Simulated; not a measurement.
A trial cell of Sn2Sb3Te2, before relaxation:

```yaml
crystal:
  lattice:
    - [2.12500, 1.22687, 13.10000]
    - [-2.12500, 1.22687, 13.10000]
    - [0.00000, -2.45374, 13.10000]
  atoms:
    - { symbol: Sn, position: [0.42900, 0.42900, 0.42900] }
    - { symbol: Sn, position: [0.57100, 0.57100, 0.57100] }
    - { symbol: Sb, position: [0.00000, 0.00000, 0.00000] }
    - { symbol: Sb, position: [0.14400, 0.14400, 0.14400] }
    - { symbol: Sb, position: [0.85600, 0.85600, 0.85600] }
    - { symbol: Te, position: [0.71100, 0.71100, 0.71100] }
    - { symbol: Te, position: [0.28900, 0.28900, 0.28900] }
```

Theory: DFT PBE, scalar-relativistic, plane waves, PAW. Cutoff 420 eV, Gaussian smearing, Γ-centred meshes. Cell and atoms relax first on a coarse mesh, the cell is then made exact in the group found at 0.06 to 0.08 Å, and last on a converged mesh; the steps can't lower the symmetry of their start. No spin polarisation.

A guess keeps its type if space group and coordination stay and the shape of the cell changes little (axis ratios within about 15 %, angles within 6°); the volume may change.

Q: Does it keep its structure type, or change into something else?

A: It keeps its type. The symmetry stays R-3m (No. 166). The volume per atom grows by 6.3 %, from 29.3 to 31.1 Å³. The shortest distance goes from 3.01 Å (Sb–Te) to 3.00 Å (Sn–Sb). The ratio c/a of the conventional cell changes by a factor of 0.96. Counting neighbours within 15 % of an atom's shortest distance, the start has Sb 6, Sn 6, Te 6 and the end Sb 6, Sn 6, Te 6.

The last run used a 12×12×12 mesh for its 7-atom cell and Gaussian smearing of 0.10 eV. These runs have no spin–orbit coupling, which can matter for Sb and Te. An odd number of electrons in the primitive cell allows no gap without spin; a larger cell or a magnetic state could open one. The cell is a metal run without spin; a magnetic state may lie lower. Symmetry constrained the relaxation, so the result can be a saddle point. Another cell of the same search, in R-3m, lies 39 meV/atom lower, so this cell isn't the stable form at this level.

Run times: 3 of the runs behind this (PBE cell relaxation; inputs of 7 atoms) needed 26 s to 5.5 min of wall time each, on one thread of AMD EPYC 9R45 (Zen 5). Launch command: `dft run input.yaml --threads 1 --pin off --max-ram 2560MiB --backend cpu --events-out ev --progress --plain --runs-dir out`. The hosts were shared with other jobs. The program was a development build.
